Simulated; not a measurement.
Y3AlN4, ordered on the wurtzite lattice (P3m1) with 8 atoms a cell at its r2SCAN geometry, run at 3 levels of theory. Non-magnetic throughout. Whether this structure exists isn't addressed.

The PBE+SOC input:
```yaml
crystal:
  lattice:
    - [3.6996056125, 0.0, 0.0]
    - [-1.8498028063, 3.2039524444, 0.0]
    - [0.0, 0.0, 10.9435991987]
  atoms:
    - { symbol: Al, position: [0.3333333333, 0.6666666667, 0.0052843323] }
    - { symbol: "Y", position: [0.3333333333, 0.6666666667, 0.489604556] }
    - { symbol: "Y", position: [0.6666666667, 0.3333333333, 0.2207251578] }
    - { symbol: "Y", position: [0.6666666667, 0.3333333333, 0.759172542] }
    - { symbol: "N", position: [0.3333333333, 0.6666666667, 0.173011039] }
    - { symbol: "N", position: [0.3333333333, 0.6666666667, 0.6997731251] }
    - { symbol: "N", position: [0.6666666667, 0.3333333333, 0.432096354] }
    - { symbol: "N", position: [0.6666666667, 0.3333333333, 0.9703328939] }
kpoints:
  mp_grid: { grid: [12, 12, 2] }
  band_path:
    path:
      - [0.0, 0.0, 0.0]
      - [0.5, 0.0, 0.0]
      - [0.3333333333, 0.3333333333, 0.0]
      - [0.0, 0.0, 0.5]
      - [0.5, 0.0, 0.5]
      - [0.3333333333, 0.3333333333, 0.5]
      - [0.0, 0.5, 0.5]
    npoints: 1
hamiltonian:
  xc: pbe
scf:
  occupations: { method: fixed }
  n_extra_bands: 12
magnetization:
  noncollinear: true
  spin_orbit: true
output:
  forces: true
  stress: true
  eigenvalues: true
```

Main results, then, where recorded, the levels near the gap in eV from the Fermi energy (columns number the bands from 0), one row a point of the path (Γ, M, K, A, L, H, L):
```
Crystal: 8 atoms, lattice volume = 129.718 Å³
Symmetry: 6 space group operations + 6 with time reversal
Magnetic group: BNS 156.50 (UNI 1280)
```
```
Basis set: ecut = 420 eV, 2521 PW (Γ)
k-points: 38 of 288 (time reversal used)
SCF converged after 12 iterations
Free energy (F): -13632.384126 eV
Fermi energy:    8.216686 eV
--- Forces (eV/Å), atoms counted from 1 ---
  atom   1  Al      0.00000      0.00000    -0.24638
  atom   2  Y       0.00000      0.00000      0.02617
  atom   3  Y       0.00000      0.00000      0.03424
  atom   4  Y       0.00000      0.00000      0.04424
  atom   5  N       0.00000      0.00000      0.20214
  atom   6  N       0.00000      0.00000    -0.02381
  atom   7  N       0.00000      0.00000    -0.01393
  atom   8  N       0.00000      0.00000    -0.02279
--- Stress (GPa, compression-positive) ---
        1.245227       0.000000       0.000000
        0.000000       1.245227       0.000000
        0.000000       0.000000       1.432899
  P = ⅓ Tr σ = 1.3078 GPa (13.078 kbar)
```
```tsv
band_48	band_49	band_50	band_51	band_52	band_53	band_54	band_55	band_56	band_57	band_58	band_59	band_60	band_61
-1.200	-1.200	-1.019	-1.019	-1.006	-1.006	-0.563	-0.563	1.622	1.622	3.803	3.803	4.587	4.587
-0.589	-0.589	-0.246	-0.246	-0.110	-0.110	-0.052	-0.052	3.183	3.183	3.341	3.341	4.093	4.093
-0.536	-0.479	-0.465	-0.440	-0.374	-0.362	-0.303	-0.296	2.982	2.987	3.297	3.297	3.768	3.769
-1.215	-1.215	-1.012	-1.012	-0.998	-0.998	-0.920	-0.920	1.931	1.931	3.433	3.433	5.058	5.058
-0.599	-0.599	-0.412	-0.412	-0.148	-0.148	0.000	0.000	3.104	3.104	3.584	3.584	3.944	3.944
-0.551	-0.549	-0.493	-0.486	-0.456	-0.381	-0.298	-0.292	2.992	3.004	3.267	3.279	3.765	3.768
-0.599	-0.599	-0.412	-0.412	-0.148	-0.148	0.000	0.000	3.104	3.104	3.584	3.584	3.944	3.944
```

PBE+SOC gives an indirect gap of 1.62 eV, from L to Γ; the least direct gap is 2.18 eV at Γ.

r2SCAN. Against the first input these blocks differ (the band path and keys that only write files left aside):
```yaml
hamiltonian:
  xc: r2scan
scf:
  occupations: { method: fixed }
  n_extra_bands: 6
```
(magnetization left out)

```
Basis set: ecut = 500 eV, 3327 PW (Γ)
k-points: 38 of 288 (time reversal used)
SCF converged after 9 iterations
Free energy (F): -13671.249319 eV
Fermi energy:    8.036022 eV
--- Forces (eV/Å), atoms counted from 1 ---
  atom   1  Al      0.00000      0.00000      0.00067
  atom   2  Y       0.00000      0.00000      0.00361
  atom   3  Y       0.00000      0.00000      0.00225
  atom   4  Y       0.00000      0.00000      0.00072
  atom   5  N       0.00000      0.00000    -0.00078
  atom   6  N       0.00000      0.00000    -0.00158
  atom   7  N       0.00000      0.00000    -0.00272
  atom   8  N       0.00000      0.00000    -0.00182
--- Stress (GPa, compression-positive) ---
        0.000789       0.000000       0.000000
        0.000000       0.000789       0.000000
        0.000000       0.000000      -0.007016
  P = ⅓ Tr σ = -0.0018 GPa (-0.018 kbar)
```
```tsv
band_24	band_25	band_26	band_27	band_28	band_29	band_30
-1.232	-1.056	-1.056	-0.575	2.015	4.275	5.047
-0.588	-0.254	-0.081	-0.075	3.596	3.780	4.527
-0.484	-0.479	-0.367	-0.306	3.368	3.697	4.175
-1.250	-1.046	-1.046	-0.910	2.308	3.880	5.557
-0.611	-0.417	-0.148	0.000	3.526	4.034	4.362
-0.554	-0.478	-0.418	-0.303	3.382	3.671	4.176
-0.611	-0.417	-0.148	0.000	3.526	4.034	4.362
```

The r2SCAN gap is indirect, 2.01 eV (L to Γ), below the direct gap of 2.59 eV at Γ. The mean stress is close to zero (0.00 GPa).

PBE0. Against the first input these blocks differ (the band path and keys that only write files left aside):
```yaml
kpoints:
  mp_grid: { grid: [6, 6, 2] }
hamiltonian:
  xc: pbe0
scf:
  occupations: { method: fixed }
  n_extra_bands: 6
```
(magnetization left out)

```
Basis set: ecut = 420 eV, 2521 PW (Γ)
k-points: 14 of 72 (time reversal used)
hybrid outer 1: dexx = +4.703e-2 eV, tail = 5.63e-5 eV
hybrid outer 2: dexx = +2.450e-6 eV, tail = 2.43e-8 eV, Δε = 2.05e-3 eV, ΔF = 5.15e-3 eV/Å
hybrid SCF converged: 2 outer / 15 inner (+4 warm-up)
Free energy (F): -13637.492452 eV
Fermi energy:    7.086773 eV
--- Forces (eV/Å), atoms counted from 1 ---
  atom   1  Al      0.00000      0.00000      0.10941
  atom   2  Y       0.00000      0.00000      0.00404
  atom   3  Y       0.00000      0.00000    -0.05795
  atom   4  Y       0.00000      0.00000    -0.01103
  atom   5  N       0.00000      0.00000      0.03078
  atom   6  N       0.00000      0.00000      0.04075
  atom   7  N       0.00000      0.00000      0.00198
  atom   8  N       0.00000      0.00000    -0.11800
--- Stress (GPa, compression-positive) ---
       -1.022106       0.000000       0.000000
        0.000000      -1.022106       0.000000
        0.000000       0.000000      -1.065528
  P = ⅓ Tr σ = -1.0366 GPa (-10.366 kbar)
```
```tsv
band_24	band_25	band_26	band_27	band_28	band_29	band_30
-1.298	-0.979	-0.979	-0.582	3.324	5.657	6.482
-0.604	-0.243	-0.085	-0.082	5.066	5.191	6.027
-0.535	-0.493	-0.358	-0.326	4.847	5.194	5.646
-1.309	-0.976	-0.976	-0.950	3.645	5.214	7.114
-0.646	-0.408	-0.137	0.000	4.938	5.493	5.870
-0.569	-0.502	-0.485	-0.304	4.864	5.157	5.658
-0.646	-0.408	-0.137	0.000	4.938	5.493	5.870
```

The PBE0 gap is indirect, 3.32 eV (L to Γ), below the direct gap of 3.91 eV at Γ. With the atoms held, the mean pressure is -1.0 GPa (compression positive). The stress of a hybrid is loosely converged here.

The hybrids run on coarser meshes, which limits their stresses and small splittings of levels.

Totals of different functionals, or with and without spin-orbit coupling, can't be compared.

Only the levels marked +SOC include spin-orbit coupling.

Cost: 6 timed runs behind this (inputs of 8 atoms) needed 10 s to 1.9 min of wall time each (median 44 s), on 4 threads of Arm Neoverse V1. For example: PBE band structure, 10 s; r2SCAN single point, 12 s; r2SCAN relaxation, 47 s; PBE relaxation, 56 s; PBE0 single point, 1.9 min. Launch command: `dft run input.yaml --threads 4 --pin off --max-ram 6451MiB --backend cpu --events-out ev --progress --plain --runs-dir out`. Each time covers all that its run computed. The hosts were shared, and the program was a development build.
